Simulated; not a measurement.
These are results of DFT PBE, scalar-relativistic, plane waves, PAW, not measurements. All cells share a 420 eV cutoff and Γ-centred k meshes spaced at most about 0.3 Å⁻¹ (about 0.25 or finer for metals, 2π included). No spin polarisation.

All energies are static (0 K, no zero-point motion).

Two forms of Zr₄ScCu were relaxed alike.

A.

```
CELL_PARAMETERS angstrom
3.22644 0.00000 0.00000
-1.61322 2.79418 0.00000
0.00000 0.00000 14.59332
ATOMIC_POSITIONS crystal
Zr 0.66667 0.33333 0.81649
Zr 0.66667 0.33333 0.35528
Zr 0.33333 0.66667 0.64472
Zr 0.33333 0.66667 0.18351
Sc 0.00000 0.00000 0.00000
Cu 0.00000 0.00000 0.50000
```

B.

```
CELL_PARAMETERS angstrom
5.02870 0.00000 0.00000
-2.51435 4.35498 0.00000
0.00000 0.00000 5.82050
ATOMIC_POSITIONS crystal
Zr 0.33333 0.66667 0.74666
Zr 0.33333 0.66667 0.25334
Zr 0.66667 0.33333 0.25334
Zr 0.66667 0.33333 0.74666
Sc 0.00000 0.00000 0.00000
Cu 0.00000 0.00000 0.50000
```

Task: Which would you expect to be lower, and how large is the difference?

Result: A is lower, by 151 meV/atom. A has space group P-3m1 (No. 164), 21.9 Å³/atom and no gap on its mesh; B has space group P6/mmm (No. 191), 21.2 Å³/atom and no gap. Counting all near atoms (those within 1.25 times the shortest distance at each site; a plus sign parts nearer from farther groups; a slash parts the counts of unlike sites), A has Zr 12/3+9, Sc 12, Cu 6+6 and B has Zr 11, Sc 2+12, Cu 2+12. The lower one is the more open, so pressure narrows the difference. Even the lower one lies +0.07 eV/atom against the reference forms of the elements (uncorrected), so neither is stable at this level. Both come from invented guesses. The lowest form computed isn't among them: it has space group P2_1/m (No. 11), 21.9 Å³/atom and lies 24 meV/atom below the best shown.

Cells relaxed within their symmetry can be saddle points. Some types were kept out of the candidates beforehand, so the set may lack a known form.
